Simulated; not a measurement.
Relaxed sheet of Zr₂CO₂ (a trial structure of the M2XT2 fcc type), cell area A = 9.381 Å²:

```yaml
crystal:
  lattice:
    - [3.29123, 0.00000, 0.00000]
    - [-1.64561, 2.85029, 0.00000]
    - [0.00000, 0.00000, 34.00000]
  periodic: [true, true, false]
  atoms:
    - { symbol: Zr, position: [0.33333, 0.66667, 0.54101] }
    - { symbol: Zr, position: [0.66667, 0.33333, 0.45899] }
    - { symbol: C, position: [0.00000, 0.00000, 0.50000] }
    - { symbol: O, position: [0.66667, 0.33333, 0.56820] }
    - { symbol: O, position: [0.33333, 0.66667, 0.43180] }
```

All numbers below come from an electronic-structure code, DFT PBE+D3(BJ), scalar-relativistic, plane waves, PAW. Plane waves to 420 eV, a k mesh through Γ of 9×9×1 on the computed 5-atom cell and Gaussian smearing (0.02 eV); no spin polarisation. The sheet is isolated along c (Coulomb cut-off).

Under biaxial strain, atoms relaxed, stress positive in compression; ΔE is the free energy at this smearing, of which the stress is the derivative:

```
strain (%)  σxx (N/m)  σyy (N/m)  ΔE (meV/cell) thickness (Å)
        -2      7.485      7.485          84.36          4.726
        +2     -6.464     -6.464          78.64          4.553
```

Question: Which in-plane elastic constants follow from the stresses?

Answer: With εxx = εyy = ε the tension along x is (C11 + C12)ε. The central difference gives C11 + C12 = (7.485 − (-6.464))/0.04 = 348.7 N/m and C22 + C12 = 348.7 N/m. The layer modulus for a change of area, (C11 + C22 + 2C12)/4, is 174.4 N/m.

Question: Do the energies agree?

Answer: The second difference [ΔE(−ε) + ΔE(+ε)]/(A·ε²) = (84.36 + 78.64) meV/(9.381 Å² × 0.0004) × 16.02 N/m per eV/Å² = 695.9 N/m should equal C11 + C22 + 2C12 = 697.5 N/m; they differ by 0.2 %, so the two routes agree. The stress in compression and in tension differ in size because of the third-order constants.

Question: The unstrained thickness between the outer atoms is 4.637 Å. How does it respond?

Answer: d ln t/dε = (4.553 − 4.726)/(4.637 × 0.04) = -0.93: the sheet thins as it is stretched, as its bonds turn towards the plane.

The sheet resists a change of area strongly, with a layer modulus of 174.4 N/m. This fits a network of edge-sharing Zr octahedra in which, by formal count, Zr(IV) has given up its d electrons. The bonding states of mainly C and O p character, mixed with Zr d, are then filled and their antibonding partners empty. The larger stress in compression reflects the usual anharmonicity of such bonds, whose short-range repulsion rises faster than their attraction weakens on stretching.

The thickness response of -0.93 shows that bond rotation is only part of the deformation. With rigid Zr–C and Zr–O bonds, the geometry of the relaxed cell would require a much stronger thinning, so the bonds must also lengthen under tension, and this stretching is probably what makes the layer stiff. Equal biaxial strain fixes only the sum of C11 and C12, which leaves the Young's modulus, the in-plane Poisson ratio and the shear stiffness undetermined.

Wall times with 5 atoms in the input, where recorded: PBE+D3(BJ) cell relaxation, 15 s; PBE+D3(BJ) relaxation (5 runs), 28 to 38 s each. They ran on one thread (processor not recorded). Launch command: `dft run input.yaml --threads 1 --pin off --max-ram 3072MiB --backend cpu --events-out ev --progress --plain --runs-dir out`. This isn't a like-for-like benchmark. The program was a development build.
